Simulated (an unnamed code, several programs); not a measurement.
An ordered 4-atom cell of MgGeP₂ on the zincblende lattice (P-4m2), relaxed with r2SCAN in the unnamed code (plane waves, PAW): the symmetry is P-4m2 (No. 115, tetragonal); conventional cell a = 3.852 Å, c = 5.921 Å, 21.96 Å³ an atom. Around Mg lie 4 P at 2.50 Å; around P lie 2 Ge at 2.36 Å and 2 Mg at 2.50 Å; around Ge lie 4 P at 2.36 Å. The cell was then scaled with its shape and fractional coordinates held, which makes it stiffer than a relaxed compression. The calculation is spin-unpolarised, and the structure need not be a phase that has been made.

```csv
V (Å³/atom),E (meV/atom)
20.645,19.98
21.963,0.00
22.622,4.24
23.281,16.10
```

Task: Pass a cubic E = c₀ + c₁u + c₂u² + c₃u³, with u = V − 22.128 Å³, through these points.

Result: c₀ = 0.27, c₁ = +3.305, c₂ = 9.981, c₃ = -0.8153 (meV and Å³).

Task: Where is the minimum, and what bulk modulus follows?

Result: dE/du = 0 at u = -0.162, so V₀ = 21.97 Å³. B = V₀ d²E/dV² = 21.97 × (2c₂ + 6c₃u) = 21.97 × 20.757 = 456 meV/Å³, and 1 meV/Å³ is 0.16022 GPa: 73 GPa. A third-order Birch-Murnaghan fit to all five points gives 21.96 Å³ and 72 GPa.

Task: Predict the energy and the pressure at the withheld volume, 21.304 Å³.

Result: With u = -0.824: E ≈ 4.78 meV and P = −dE/dV ≈ +2.37 GPa. The run gives 4.72 meV and, from its stress, +2.36 GPa.

Timing: 5 of the runs behind this (r2SCAN single point; inputs of 4 atoms) took 7.8 to 8.1 s of wall time each (median 8.1 s), on 2 threads of Arm Neoverse V1. Launch command: `dft run input.yaml --threads 2 --pin off --max-ram 2764MiB --backend cpu --events-out ev --progress --plain --runs-dir out`. The hosts were shared with other jobs. The unnamed code was a development build.
